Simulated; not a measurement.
## What strain does to CaF2 (fluorite)

CaF2 (fluorite), relaxed with r2SCAN in a plane-wave code. It is cubic, Fm-3m (No. 225); a = 5.439 Å in the conventional setting, 13.41 Å³ an atom. Ca is surrounded by 8 F at 2.36 Å; F is surrounded by 4 Ca at 2.36 Å.

The axes x, y and z are those of this cell:
```
CELL_PARAMETERS angstrom
0.00000 2.71959 2.71959
2.71959 0.00000 2.71959
2.71959 2.71959 0.00000
ATOMIC_POSITIONS crystal
Ca 0.00000 0.00000 0.00000
F 0.25000 0.25000 0.25000
F 0.75000 0.75000 0.75000
```

Unstrained: The PBE gap is indirect, 7.376 eV (X to Γ), below the direct gap of 7.633 eV at Γ. r2SCAN gives an indirect gap of 8.032 eV, from X to Γ; the least direct gap is 8.293 eV at Γ. The HSE06 gap is indirect, 9.449 eV (X to Γ), below the direct gap of 9.719 eV at Γ. Meshes: PBE 8×8×8, r2SCAN 8×8×8, HSE06 6×6×6. Strains are changes of length per length. After each strain the atoms were relaxed again with r2SCAN within the symmetry that the strain leaves, so tilts or polar shifts that break it weren't tested; points keep the names that they have in the unstrained zone. Calculated for a static, non-magnetic cell.

Changes of the least gap in eV (an overlap counts as a negative gap):
```
                                                      strain  volume change (%)  space group     PBE  r2SCAN   HSE06  G0W0@PBE (mesh)  energy rise, r2SCAN (meV/atom)
epitaxial -4.0 % in the xy plane, free normal strain +2.50 %               -5.5       I4/mmm  +0.077  +0.069  +0.109            +0.12                            27.6
epitaxial -3.0 % in the xy plane, free normal strain +1.82 %               -4.2       I4/mmm  +0.093  +0.088  +0.115            +0.11                            15.3
epitaxial -2.0 % in the xy plane, free normal strain +1.18 %               -2.8       I4/mmm  +0.082  +0.080  +0.096            +0.09                             6.7
epitaxial -1.0 % in the xy plane, free normal strain +0.57 %               -1.4       I4/mmm  +0.050  +0.049  +0.057            +0.05                             1.6
epitaxial +1.0 % in the xy plane, free normal strain -0.54 %               +1.5       I4/mmm  -0.150  -0.151  -0.154            -0.15                             1.6
epitaxial +2.0 % in the xy plane, free normal strain -1.05 %               +2.9       I4/mmm  -0.308  -0.309  -0.316            -0.31                             6.2
epitaxial +3.0 % in the xy plane, free normal strain -1.54 %               +4.5       I4/mmm  -0.470  -0.473  -0.483            -0.47                            13.8
epitaxial +4.0 % in the xy plane, free normal strain -2.00 %               +6.0       I4/mmm  -0.636  -0.641  -0.654            -0.63                            24.1
```
Unstrained, G0W0@PBE with 167 empty bands, a screening cutoff of 150 eV and a 4×4×4 mesh gives 10.50 eV on its mesh; the band count follows the volume. The G0W0 figures hold for the stated bands, cutoff and mesh and aren't extrapolated.

Epitaxial -4.0 % in the xy plane, free normal strain +2.50 %. HSE06: the gap goes from 9.449 to 9.558 eV (+0.109 eV). Stress change with r2SCAN, compression positive: xx +8.68, yy +8.68, zz +0.02 GPa.

Epitaxial -3.0 % in the xy plane, free normal strain +1.82 %. HSE06: the gap goes from 9.449 to 9.564 eV (+0.115 eV). Stress change with r2SCAN, compression positive: xx +6.32, yy +6.32, zz +0.03 GPa.

Epitaxial -2.0 % in the xy plane, free normal strain +1.18 %. HSE06: the gap goes from 9.449 to 9.545 eV (+0.096 eV). Stress change with r2SCAN, compression positive: xx +4.10, yy +4.10, zz +0.03 GPa.

Epitaxial -1.0 % in the xy plane, free normal strain +0.57 %. HSE06: the gap goes from 9.449 to 9.506 eV (+0.057 eV). Stress change with r2SCAN, compression positive: xx +1.99, yy +1.99, zz +0.02 GPa.

Epitaxial +1.0 % in the xy plane, free normal strain -0.54 %. HSE06: the gap goes from 9.449 to 9.295 eV (-0.154 eV); the X points, equivalent before, split by 84 meV, and the valence top lies at those like (1/2, 1/2, 0). Stress change with r2SCAN, compression positive: xx -1.87, yy -1.87, zz -0.01 GPa.

Epitaxial +2.0 % in the xy plane, free normal strain -1.05 %. HSE06: the gap goes from 9.449 to 9.133 eV (-0.316 eV); the X points, equivalent before, split by 164 meV, and the valence top lies at those like (1/2, 1/2, 0). Stress change with r2SCAN, compression positive: xx -3.64, yy -3.64, zz -0.02 GPa.

Epitaxial +3.0 % in the xy plane, free normal strain -1.54 %. HSE06: the gap goes from 9.449 to 8.966 eV (-0.483 eV); the X points, equivalent before, split by 241 meV, and the valence top lies at those like (1/2, 1/2, 0). Stress change with r2SCAN, compression positive: xx -5.29, yy -5.29, zz -0.02 GPa.

Epitaxial +4.0 % in the xy plane, free normal strain -2.00 %. HSE06: the gap goes from 9.449 to 8.795 eV (-0.654 eV); the X points, equivalent before, split by 271 meV, and the valence top lies at those like (1/2, 1/2, 0). Stress change with r2SCAN, compression positive: xx -6.84, yy -6.84, zz +0.01 GPa.

The meshes of the hybrids are coarse, so their gaps aren't converged to the digits shown.

Run times: 36 timed runs behind this (inputs of 3 atoms) took 0.9 to 16 s of wall time each (median 3.2 s), on 2 threads of AMD EPYC 7R13 (Zen 3), plus one NVIDIA H100 GPU for 18 of the runs. For example: PBE single point (9 runs), 0.9 to 1.5 s each on 2 threads; r2SCAN single point (9 runs), 1.6 to 3.2 s each on 2 threads; HSE06 single point (9 runs), 13 to 16 s each on one NVIDIA H100 GPU, with 2 threads. The times give a sense of scale, and aren't a controlled comparison. The hosts were shared, so the times are rough. The program was a development build.
